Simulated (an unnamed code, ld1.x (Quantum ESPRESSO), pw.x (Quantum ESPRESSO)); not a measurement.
# Equation-of-state test of one TM potential (bromine (Br))

bromine, norm-conserving Troullier–Martins (Kleinman–Bylander form), made with ld1.x (Quantum ESPRESSO) 7.5 (PBE, scalar-relativistic). Core [Ar] 3d10, reference 4s2 4p5. Waves: 4s (bound): rc 1.55 bohr; 4p (bound): rc 1.70 bohr; 4d channel at 0.35 Ry: rc 1.65 bohr. Local part: all-electron potential smoothed inside 1.20 bohr (lloc = -1). Core correction: a·sin(br)/r model core inside 1.35 bohr.

Crystal test: fcc Br in pw.x 7.5, no spin, 12³ k-points, Fermi–Dirac smearing 0.01 Ry, cutoffs 85/340 Ry. The lattice is a test structure that the element need not adopt, and mesh and smearing are coarse.

pw.x input:

```
&control
  calculation='scf', prefix='x', pseudo_dir='./', outdir='./tmp', tstress=.true., disk_io='none'
/
&system
  ibrav=0, nat=1, ntyp=1, ecutwfc=85, ecutrho=340, nbnd=11,
  occupations='smearing', smearing='fd', degauss=0.01
/
&electrons
  conv_thr=1e-09, mixing_beta=0.4, electron_maxstep=70
/
ATOMIC_SPECIES
Br 1.0 Br.UPF
CELL_PARAMETERS angstrom
  0.00000000 2.37880645 2.37880645
  2.37880645 0.00000000 2.37880645
  2.37880645 2.37880645 0.00000000
ATOMIC_POSITIONS crystal
Br 0.0000 0.0000 0.0000
K_POINTS automatic
12 12 12 0 0 0
```

```bash
pw.x < Br.scf.in > Br.scf.out
```

Q: How does the run end?

A: Failed: no self-consistency to 1e-9 Ry within 70 iterations. Note: ghost state, extra bound levels that the all-electron valence spectrum of the same l lacks: s at -14.8 eV. A true bound ghost makes a file unfit for plane-wave use. Atomic configuration tests: 1 of 7 tests not solved or not reliable. The logarithmic derivative shows an extra or strongly shifted pseudo pole above the reference energy (s near -1.09 Ry). The log shows:

```
Message from routine setup:
     using ibrav=0 with symmetry is DISCOURAGED, use correct ibrav instead
     lattice parameter (alat)  =       6.3573  a.u.
     unit-cell volume          =     181.6787 (a.u.)^3
     number of electrons       =         7.00
     number of Kohn-Sham states=           11
     kinetic-energy cutoff     =      85.0000  Ry
     charge density cutoff     =     340.0000  Ry
     scf convergence threshold =      1.0E-09
     Exchange-correlation= PBE
     number of k points=    72  Fermi-Dirac smearing, width (Ry)=  0.0100
     iteration #  1     ecut=    85.00 Ry     beta= 0.40
     total energy              =     -27.48055900 Ry
     estimated scf accuracy    <       6.04749649 Ry
     iteration #  2     ecut=    85.00 Ry     beta= 0.40
     total energy              =     -28.94475319 Ry
     estimated scf accuracy    <       1.37508784 Ry
     iteration #  3     ecut=    85.00 Ry     beta= 0.40
     total energy              =     -28.71770846 Ry
     estimated scf accuracy    <       0.62033774 Ry
     iteration #  4     ecut=    85.00 Ry     beta= 0.40
     total energy              =     -27.77883104 Ry
     estimated scf accuracy    <       4.03995069 Ry
     [... 62 iterations left out ...]
     iteration # 67     ecut=    85.00 Ry     beta= 0.40
     total energy              =     -28.80724399 Ry
     estimated scf accuracy    <       0.16476920 Ry
     iteration # 68     ecut=    85.00 Ry     beta= 0.40
     total energy              =     -28.81058333 Ry
     estimated scf accuracy    <       0.00011467 Ry
     iteration # 69     ecut=    85.00 Ry     beta= 0.40
     total energy              =     -28.81042772 Ry
     estimated scf accuracy    <       0.00664989 Ry
     iteration # 70     ecut=    85.00 Ry     beta= 0.40
     total energy              =     -28.81054102 Ry
     estimated scf accuracy    <       0.00006683 Ry
     convergence NOT achieved after  70 iterations: stopping
     Message from routine punch:
     Nothing written, as per user request (disk_io='none')
```
